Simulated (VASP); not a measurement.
AlP, 4 atoms in the cell. The structure is orthorhombic, space group Imm2 (No. 44). The conventional cell has a = 3.849 Å, b = 3.921 Å, c = 5.444 Å, α = 90.00°, β = 90.00°, γ = 90.00°. Al (site symmetry mm2) is surrounded by 4 P at 2.37 to 2.38 Å. P (site symmetry mm2) is surrounded by 4 Al at 2.37 to 2.38 Å. The cell was built by a generator and isn't the measured one.

```yaml
Program: VASP 6.6.1
Task: electrostatic potential
Functional: PBE
Potentials_or_basis: VASP PAW PBE potentials, release 64 (Al, P)
Cutoff: 520 eV
k_mesh: 6 × 5 × 6
Occupations: gaussian, width 0.02 eV
Spin: no spin polarisation
Further_INCAR_settings: ALGO = Normal; EDIFF = 1e-06
```

Potentials or basis: VASP PAW PBE potentials, release 64 (Al, P).

Run with:

```bash
$ cat potpaw_PBE.64/Al/POTCAR potpaw_PBE.64/P/POTCAR > POTCAR
$ mpirun -np 4 vasp_std > vasp.out
```

Hardware: 4 MPI ranks on Intel(R) Xeon(R) 6975P-C (Granite Rapids), on a shared host.

Estimate the wall time of this run.

Wall time 6 s on 4 MPI ranks on Intel(R) Xeon(R) 6975P-C (Granite Rapids), on a shared host, peak memory 0.19 GiB a rank. Counts: scf iterations 13, k points 48.
